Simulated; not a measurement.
## Turning moments in Fe

System: Fe, a test cell of our own (not relaxed); the cell holds 4 atoms.

```
Fe
1.0
     3.71592    0.00000    0.00000
     0.00000    3.71592    0.00000
     0.00000    0.00000    3.71592
Fe
4
Direct
  0.00000 0.00000 0.00000
  0.00000 0.50000 0.50000
  0.50000 0.00000 0.50000
  0.50000 0.50000 0.00000
```

Site labels below count the atoms in this order, from 1.

These are results of an electronic-structure code, DFT, LDA, PAW (an earlier, harder data set), plane waves, scalar-relativistic, not measurements.

| Setting | Value |
| --- | --- |
| Plane-wave cutoff | 844 eV |
| k-point mesh | 3×3×3 (Γ-centred) |
| Occupations | Gaussian smearing, 0.1 eV |
| Valence electrons | 64 |

The mesh is coarse, so energy differences (and at times their sign) aren't converged.

Spins are non-collinear; moments are vectors (x, y, z) in μB. Without spin–orbit coupling a common rotation of all moments costs nothing, so only their relative directions matter.

By default the program goes on after convergence only on a hint of a lower state. With a search on, the program may also reshape the start on open shells.

Only this run was made, so its end need not be the lowest state of the cell.

**Question.** Start Fe1 (0.64, -0.33, 0.55), Fe2 (-0.61, -1.37, 0.13), Fe3 (-1.28, -0.41, -1.34), Fe4 (-1.23, -0.21, -1.16); default search for lower states. What happens?

**Answer.** Not converged after 100 iterations. The residual stops falling and stays near 4e-03 eV over the last third of the run. (The history holds every tenth iteration, so a short cycle wouldn't show.)

The LDA single point behind this (4 atoms in its input) lasted 2.2 min of wall time on 2 threads (processor not recorded). The program was a development build.
